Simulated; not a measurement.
# TiTe, rocksalt type: two electronic states of one cell, part 2 of 2

Aim: solve TiTe, rocksalt type (a borrowed structure type, volume estimated) from each of its saved states, at one geometry and mesh, and see which is lowest and how they differ.

DFT, PBEsol, with U_eff = 2.32 eV on Ti d, plane waves, PAW. Earlier steps stand in the parts before.

### Step 4. State B: the run

input.yaml

```yaml
crystal:
  lattice:
    - [5.91346281, 2.95673141, 2.95673141]
    - [2.95673141, 5.91346281, 2.95673141]
    - [2.95673141, 2.95673141, 5.91346281]
  symmetry: { detect: false, time_reversal: true }
  atoms:
    - { symbol: Ti, position: [0.0, 0.0, 0.0], spin: 2.0 }
    - { symbol: Ti, position: [0.5, 0.5, 0.5], spin: -2.0 }
    - { symbol: Te, position: [0.25, 0.25, 0.25] }
    - { symbol: Te, position: [0.75, 0.75, 0.75] }
kpoints:
  mp_grid: { grid: [6, 6, 6], shift: [0, 0, 0] }
  band_path:
    path:
      - [0.0, 0.0, 0.0]
      - [0.5, 1.0, 0.5]
      - [0.875, 1.25, 0.875]
      - [1.125, 1.125, 0.75]
      - [0.0, 0.0, 0.0]
      - [1.0, 1.0, 1.0]
      - [1.0, 1.25, 0.75]
      - [0.5, 1.0, 0.5]
    npoints: 8
magnetization:
  spin_polarized: true
scf:
  occupations: { method: fermi_dirac }
  lower_state_search: "off"
  max_iter: 200
hamiltonian:
  pseudopotentials: { kind: paw }
  xc: pbesol
  hubbard:
    projectors: all-electron-ortho-atomic
    sites: [{ species: Ti, l: d, u_eff: 2.32 }]
basis:
  ecutwfc: 420
  fft_grid_basis: typed
output:
  forces: true
  stress: true
  eigenvalues: true
  bader: true
  populations: true
  elf: true
  write_potential: true
  volumetric_format: npy
  dos:
    e_range: [-12, 8]
    de: 0.05
    projected: { site_lists: { Te: [Te], Ti: [Ti] } }
checkpoint:
  read: saved_state
```

The log of the run:

```text
Warning: checkpoint.read: basis.xc_grid differs: saved 1, current 2 (points along each axis for each point of the dense box; where the key is left out runs that use forces, runs that use the stress, dielectric runs by a finite field, finite-displacement phonons, runs of phonons.displacement_patterns under a GGA or a meta-GGA, phonons by method: dfpt, dielectric runs by the response, runs on support functions, runs on PAW files under a meta-GGA or a hybrid on one, runs at kind: all_electron or under a hybrid on a GGA, runs under a text's formulas of a gradient, and runs on PAW files that evaluate rPW86 or Becke's exchange or LYP's correlation can take a finer level, which can go by the root key accuracy; a number is taken as typed: the saved number, typed, holds this deck to the state's level, where the deck is accepted there); the SCF iterates at this deck's level from the saved density; a trajectory continued from that state goes on on another energy surface; basis.xc_grid: 1, typed and accepted, keeps it on the saved one
Warning: RAYON_NUM_THREADS=1 ignored (pool sized by the plan → 1); use --threads N
Ti: projections on atomic orbitals take those of the free atom [Ne] 3s2 3p6 3d2 4s2, of charge +0.00 (hamiltonian.pseudopotentials.projection_atoms); the dataset's partial waves leave at most 4.1e-7 of an orbital's norm unspanned inside its sphere
Te: projections on atomic orbitals take those of the free atom [Kr] 4d10 5s2 5p4, of charge +0.00 (hamiltonian.pseudopotentials.projection_atoms); the dataset's partial waves leave at most 7.8e-6 of an orbital's norm unspanned inside its sphere
Engine: dft, x86_64-unknown-linux-gnu
Pseudopotentials: kind: paw
Pseudopotential: Ti, paw, valence charge 12, recommended cutoff 420 eV (normal), Ti.paw
Pseudopotential: Te, paw, valence charge 16, recommended cutoff 420 eV (normal), Te.paw
Functional definition: PBEsol
  exchange = pbesol_x
  correlation = pbesol_c
Crystal: 4 atoms, lattice volume = 103.394 Å³
Basis set: ecut = 420 eV, 1973 PW (Γ), exchange–correlation on 100×100×100 points (8 copies of the dense FFT grid, shifted against one another)
Bands: 36, of which v1, the nominal top of the filled ones, is band 28 counted from 1 (27 counted from 0)
Symmetry: 1 space group operations
k-points: 112 of 216 (time reversal used)
Non-local potential: Ti, projectors of the file, l = 0: 3, l = 1: 2, l = 2: 3, l = 3: 1
Non-local potential: Te, projectors of the file, l = 0: 2, l = 1: 2, l = 2: 2, l = 3: 2
PAW form: soft (Blöchl's): semilocal exchange-correlation on the pseudo side does not see the compensation charge
PAW frozen core: Ti, regenerated for the run's functional, and the local potential with it (the file was generated under x = pbe(κ = 0.804, μ = 0.2195149727645171), c = pbe(β = 0.06672455060314922))
PAW frozen core: Te, regenerated for the run's functional, and the local potential with it (the file was generated under x = pbe(κ = 0.804, μ = 0.2195149727645171), c = pbe(β = 0.06672455060314922))
PAW one-centre angular grid: Ti, 590 points (default); XC on 64 Gauss nodes
PAW one-centre angular grid: Te, 590 points (default); XC on 64 Gauss nodes
Initial density: read from a saved state, or passed on in memory by an earlier SCF of this step, an earlier step, the calling program or the single point that the run made first
Starting moments: Σ|m| = 4 μB on 2 of 4 sites; this step starts from the density that it was given
Initial wavefunctions: pseudopotential atomic-orbital guess
Functional: x = pbesol(κ = 0.804, μ = 0.12345679012345678), c = pbesol(β = 0.046)
iter 1 solved again at ethr=3.58e-6 eV; its pass at ethr=3.10e-3 eV (dr2=2.00e-3 eV) is discarded
SCF iter   1: F=—  HF=-18749.229384 eV  |F-HF|=—  |Δ(HF+E_count)|=         —  Δρ=4.08e-3 (↑4.08e-3 ↓4.08e-3)  dr2=1.79e-3  dr2_m=1.14e-2  M=0.000 μB ∫|m|=4.199 μB  β_m=1.00  ethr=3.58e-6  ⟨swp⟩=2.7  Hψ=48588  notcnv=0
preconditioner: auto → Resta (q_TF=auto, 2.463 Å⁻¹)  ε∞=6.8  [insulator: Δε(μ)=1.175 eV  Ē_g=6.780 eV  σ=0.100 eV  W_gap=0.99  n_scr=28 (ndim 8)  ℏωp=16.3 eV  f_vac=0.000  D(μ)=0.01/eV (n_scr^D=0)  ε∞_Penn≈6.8]
spin=Collinear: Resta preconditioning applied to the charge; magnetization (m = ρ↑ − ρ↓) channel mixes plain (no charge-response kernel on spin).
SCF iter   2: F=—  HF=-18749.406130 eV  |F-HF|=—  |Δ(HF+E_count)|=   1.77e-1  Δρ=1.53e-3 (↑1.53e-3 ↓1.53e-3)  dr2=6.71e-4  dr2_m=7.44e-5  M=0.000 μB ∫|m|=4.190 μB  β_m=1.00  ethr=3.20e-6  ⟨swp⟩=2.0  Hψ=15906  notcnv=0
SCF iter   3: F=—  HF=-18749.418233 eV  |F-HF|=—  |Δ(HF+E_count)|=   1.21e-2  Δρ=6.70e-4 (↑6.70e-4 ↓6.70e-4)  dr2=1.44e-4  dr2_m=1.31e-5  M=0.000 μB ∫|m|=4.188 μB  β_m=1.00  ethr=1.20e-6  ⟨swp⟩=2.0  Hψ=10516  notcnv=0
SCF iter   4: F=—  HF=-18749.420943 eV  |F-HF|=—  |Δ(HF+E_count)|=   2.71e-3  Δρ=4.49e-5 (↑4.48e-5 ↓4.49e-5)  dr2=7.77e-6  dr2_m=2.44e-7  M=0.000 μB ∫|m|=4.189 μB  β_m=1.00  ethr=2.56e-7  ⟨swp⟩=2.0  Hψ=11673  notcnv=0
SCF iter   5: F=—  HF=-18749.420996 eV  |F-HF|=—  |Δ(HF+E_count)|=   5.26e-5  Δρ=2.60e-5 (↑2.60e-5 ↓2.59e-5)  dr2=2.41e-6  dr2_m=4.38e-8  M=0.000 μB ∫|m|=4.190 μB  β_m=0.30  ethr=1.39e-8  ⟨swp⟩=2.0  Hψ=9832  notcnv=0
Mixer restart at iter 5: flushing history
spin-set hold released at iteration 5 (site moments contracting): the magnetisation degrees of freedom join the quasi-Newton model from the next iteration; the mixer history was flushed
SCF iter   6: F=—  HF=-18749.421001 eV  |F-HF|=—  |Δ(HF+E_count)|=   5.68e-6  Δρ=2.13e-5 (↑2.13e-5 ↓2.12e-5)  dr2=1.85e-6  dr2_m=3.25e-8  M=0.000 μB ∫|m|=4.190 μB  β_m=0.65  ethr=4.30e-9  ⟨swp⟩=1.2  Hψ=8118  notcnv=0
SCF iter   7: F=—  HF=-18749.421008 eV  |F-HF|=—  |Δ(HF+E_count)|=   6.66e-6  Δρ=1.29e-5 (↑1.29e-5 ↓1.26e-5)  dr2=1.97e-7  dr2_m=6.65e-8  M=0.000 μB ∫|m|=4.190 μB  β_m=0.78  ethr=3.30e-9  ⟨swp⟩=2.0  Hψ=10420  notcnv=0
SCF iter   8: F=—  HF=-18749.421008 eV  |F-HF|=—  |Δ(HF+E_count)|=   3.15e-7  Δρ=9.67e-6 (↑9.67e-6 ↓9.35e-6)  dr2=9.50e-8  dr2_m=4.15e-8  M=0.000 μB ∫|m|=4.189 μB  β_m=0.89  ethr=1.79e-10  ⟨swp⟩=8.9  Hψ=48713  notcnv=0
SCF iter   9: F=—  HF=-18749.421009 eV  |F-HF|=—  |Δ(HF+E_count)|=   5.41e-7  Δρ=8.17e-6 (↑8.17e-6 ↓7.87e-6)  dr2=5.92e-8  dr2_m=3.02e-8  M=0.000 μB ∫|m|=4.189 μB  β_m=0.95  ethr=1.70e-10  ⟨swp⟩=8.0  Hψ=44026  notcnv=0
iter 10 did not close the SCF: its close was put off for a magnetic moment that had not settled (scf_convergence_deferred on its scf_iter line)
SCF iter  10: F=-18749.421010 eV  HF=-18749.421010 eV  |F-HF|=4.04e-8  |Δ(HF+E_count)|=   9.08e-7  Δρ=5.91e-6 (↑5.91e-6 ↓5.45e-6)  dr2=4.88e-8  dr2_m=1.28e-8  M=-0.000 μB ∫|m|=4.189 μB  β_m=0.75  ethr=1.06e-10  ⟨swp⟩=9.3  Hψ=52685  notcnv=0
SCF iter  11: F=-18749.421010 eV  HF=-18749.421010 eV  |F-HF|=1.63e-9  |Δ(HF+E_count)|=   5.67e-7  Δρ=3.79e-6 (↑3.79e-6 ↓2.60e-6)  dr2=2.22e-8  dr2_m=3.94e-9  M=0.000 μB ∫|m|=4.189 μB  ethr=8.71e-11  ⟨swp⟩=6.1  Hψ=46570  notcnv=0
SCF 1 converged in 11 iterations: F = -18749.421010 eV  dr2 = 2.22e-8
NSCF: frozen V_eff on 57 k-points
SCF converged after 11 iterations
Magnetization: 0.0000 μB (28.0000 up, 28.0000 down)
Absolute magnetization: 4.1917 μB (∫|ρ↑−ρ↓|, with the PAW one-centre terms)
Spin contamination: 1.9817 ħ² per cell (⟨S²⟩ above its minimum at these occupations)
Per-site moments (μB) at R_I (Å): [(1.6901885455215315, 1.2196517035312502), (-1.6901743111653793, 1.2196517035312493), (-2.1656220185910775e-6, 1.2196517035312502), (-2.165229228702752e-6, 1.2196517035312493)]
Free energy (F): -18749.421010 eV
Harris-Foulkes:  -18749.421010 eV  (|F-HF|=1.63e-9)
Internal energy: -18749.420095 eV  (E = F + TS)
E sigma→0 (E₀):  -18749.420553 eV
Entropy (-TS):   -0.000916 eV (-0.229 meV/atom)
Fermi energy:    10.869925 eV
--- Per-component energies (eV) ---
  E_band       = -854.621374
  E_kinetic    = 905.157247
  E_local      = -4243.748781  (includes V_loc(G=0)·N_el)
  E_nonlocal   = -585.804916
  E_hartree    = 2315.889225
  E_xc         = -438.478565
  E_vxc        = -449.198072  (∫ρ·V_xc dr)
  E_hubbard    = 1.836020  (on-site DFT+U / exact-exchange correction)
  E_vhub       = -2.730005  (the Hubbard potential's part of the band-sum identity)
  E_paw        = -11220.560530  (= ΣΔE_a)
  E_vpaw       = -1110.070822  (= ΣTr[D̂ρ^β])
  E_aug_tail   = -0.000223  (compensation charges beyond the density's cutoff)
  E_ewald      = -5484.737970
  E_core_change = 1.028399  (= ΣΔE_core)
  E_smearing   = -0.000916  (= −TS)
  E_closure    = 0.000000  (closes the sum)
  Σ components = -18749.421010   (vs F -18749.421010, Δ=0.00e0)
--- Forces (eV/Å), atoms counted from 1 ---
  atom   1  Ti    -0.00000002    -0.00000001    -0.00000002
  atom   2  Ti     0.00000001     0.00000004     0.00000000
  atom   3  Te     0.00004938     0.00002756     0.00001257
  atom   4  Te    -0.00004937    -0.00002757    -0.00001257
  max |Σ_I F_I| component: 2.47e-8 eV/Å
--- Stress (GPa, compression-positive) ---
       -1.627565      -0.138648      -0.450517
       -0.138550      -1.171225      -0.138494
       -0.450517      -0.138603      -1.627624
  P = ⅓ Tr σ = -1.4755 GPa (-14.755 kbar)
--- Band table (eV; the first three rows and the last of 224) ---
  k-point 0 ↑: bands = ["-46.8918", "-45.3740", "-26.1247", "-26.1221", "-26.1204", "-26.1178", "-26.1063", "-26.1050", "-26.0976", "-26.0974", "-26.0972", "-26.0953", "-23.4193", "-23.2430", "-23.2029", "-22.1664", "-21.6424", "-21.4963", "-1.8443", "-0.6840", "4.9369", "7.7264", "8.0839", "9.3676", "9.6053", "9.7310", "9.7360", "9.7570", "11.4192", "11.6052", "11.7031", "12.7343", "13.1569", "13.2429", "13.3094", "13.4092"]
  k-point 1 ↑: bands = ["-46.8916", "-45.3739", "-26.1236", "-26.1217", "-26.1212", "-26.1182", "-26.1060", "-26.1049", "-26.0974", "-26.0972", "-26.0968", "-26.0954", "-23.4201", "-23.2461", "-23.2023", "-22.1673", "-21.6455", "-21.4957", "-1.6294", "-0.6151", "5.2630", "7.2543", "7.9894", "8.1076", "8.8686", "9.0939", "9.5860", "10.0592", "11.6566", "11.9246", "12.2592", "12.7133", "12.9670", "13.2377", "13.7592", "14.0536"]
  k-point 2 ↑: bands = ["-46.8914", "-45.3735", "-26.1234", "-26.1223", "-26.1201", "-26.1187", "-26.1055", "-26.1048", "-26.0971", "-26.0962", "-26.0961", "-26.0956", "-23.4218", "-23.2521", "-23.2010", "-22.1693", "-21.6519", "-21.4944", "-1.0980", "-0.4989", "5.9725", "6.3194", "6.4950", "7.9348", "7.9815", "8.4293", "9.5265", "10.0758", "11.8328", "12.1936", "12.3167", "12.5771", "13.2623", "13.4244", "13.5478", "14.0523"]
  k-point 111 ↓: bands = ["-46.8917", "-45.3741", "-26.1230", "-26.1221", "-26.1203", "-26.1195", "-26.1057", "-26.1057", "-26.0977", "-26.0972", "-26.0966", "-26.0961", "-23.4191", "-23.2428", "-23.2027", "-22.1666", "-21.6426", "-21.4965", "-1.3731", "-1.3203", "6.5170", "7.0337", "8.0035", "8.5686", "8.7977", "8.8066", "9.5981", "9.9338", "11.5517", "12.4717", "12.6349", "12.7935", "12.9493", "12.9621", "13.5895", "13.8037"]
Occupation matrices written to <dir>
--- Löwdin populations: 4 sites ---
  site symbol       q [e]    m [muB]
     0     Ti     11.3051     2.0283
     1     Ti     11.3051    -2.0283
     2     Te     16.5852    -0.0000
     3     Te     16.5852    -0.0000
  spilling = 0.003918 (of n_electrons = 56.000000)
--- Bader charges: 4 sites ---
  site symbol  charge [e]  shift [e]    m [muB]
     0     Ti      1.2156     0.0035     1.8185
     1     Ti      1.2156     0.0035    -1.8185
     2     Te     -1.2156     0.0035     0.0000
     3     Te     -1.2156     0.0035     0.0000
  estimated error of the sums over rays = 4.7e-4 e
```

Run time: 2.8 min. Hardware: 1 thread of an x86-64 CPU, shared host; peak memory 1.1 GiB.

### Step 5. What state B looks like

States per cell by energy window, from dos.tsv and pdos.tsv (tetrahedra; eV from the Fermi level):

```tsv
from	to	total	up	down	Te p	Ti s	Ti d
-6.0	-5.0	1.56	0.78	0.78	1.05	0.31	0.16
-5.0	-4.0	2.49	1.25	1.25	1.90	0.23	0.25
-4.0	-3.0	3.61	1.81	1.81	2.67	0.11	0.73
-3.0	-2.0	4.08	2.04	2.04	3.00	0.03	0.98
-2.0	-1.0	2.76	1.38	1.38	0.54	0.04	2.11
-1.0	0.0	1.50	0.75	0.75	0.30	0.02	1.16
0.0	1.0	1.36	0.68	0.68	0.03	0.04	1.22
1.0	2.0	6.66	3.33	3.33	0.35	0.54	5.27
```

On the mesh the valence top lies at -0.63 eV and the conduction bottom at 0.55 eV on this scale. The bands computed are complete only to about 2.5 eV above the Fermi level.

Gathered by element (positive charge: electrons given up): Löwdin charges also hold the electrons that the projection spills.

```tsv
element	atoms	Bader charge (e)	Bader volume (Å³)	Löwdin charge (e)	Bader moment, size (μB)
Ti	2	+1.22	14.6	+0.70	1.82
Te	2	-1.22	37.1	-0.59	0.00
```

The Löwdin projection spills 0.4 % of the electrons and depends on the orbitals chosen; where it disagrees with Bader's partition, neither is an observable.

Eigenvalues of the corrected shells' occupation matrices:

```tsv
atom	shell	spin	eigenvalues
Ti1	d	up	0.06 0.19 0.20 0.96 0.96
Ti1	d	down	0.04 0.04 0.05 0.13 0.14
Ti2	d	up	0.04 0.04 0.05 0.13 0.14
Ti2	d	down	0.06 0.19 0.20 0.96 0.96
```

The main site moments: Ti1 up, Ti2 down.

### Step 6. Comparison

What follows sums up all 2 parts.

```tsv
state	free energy (meV/atom)	largest site moment (μB)	size of the net moment (μB/cell)	gap (eV)	pressure (GPa)	largest force (eV/Å)	SCF cycles
A	22.7	1.69	4.00	0.76	-0.9	0.00	8
B	0.0	1.69	0.00	1.10	-1.5	0.00	11
```

State B lies lowest, 22.7 meV per atom under state A. Gaps that take in a band path and gaps read on the mesh alone aren't sampled alike. At the same volume their pressures differ by 0.6 GPa. Every run converged, so convergence alone does not show that a state is the lowest.
